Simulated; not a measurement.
Reaction (formal exchange of groups at a Zn–B bond): `C[SiH2][BH][ZnH]` + `CCCS` → `CC[CH2][ZnH]` + `C[SiH2]BS`

Program: an electronic-structure code. Geometries: PBE0-D4/def2-TZVP. ΔE: electronic, gas phase. CCSD(T)/CBS is the MP2 limit (def2-TZVPP, def2-QZVPP) plus CCSD(T) − MP2 in def2-TZVPP, frozen cores. Scalar relativity is left out up to krypton. Each species was taken in one conformer, which may not be the lowest.

```
             level  ΔE (eV)
CCSD(T)/def2-TZVPP    -1.51
     HF/def2-QZVPP    -1.32
    MP2/def2-QZVPP    -1.59
SCS-MP2/def2-QZVPP    -1.52
```

Problem. What does CCSD(T)/CBS give? (Best estimate.)

Solution. Computed: -1.49 eV. The listed levels differ from it by -0.02, 0.17, -0.10, -0.03 eV.

Largest T1 diagnostic among the species: 0.014.

In def2-TZVPP, CCSD(T) changes the Hartree–Fock value by −0.19 eV (the triples alone add −0.04 eV) and MP2 by −0.29 eV. From PBE to PBE0 (25 % exact exchange), in def2-TZVPP and without D4, ΔE moves by +0.03 eV.

CCSD(T)/CBS has its own doubt, a few kJ/mol, so smaller differences from it don't rank the levels.

Wall times of runs on species here (11 to 12 atoms): PBE0-D4/def2-TZVPP single point (4 runs), 2.4 to 4 s each; CCSD(T)/def2-TZVPP single point (2 runs), 72 s to 4.4 min each. They ran on 2 to 4 threads of various AMD EPYC, Arm Neoverse and Intel Xeon processors. The hosts were shared with other jobs. The program was a development build.
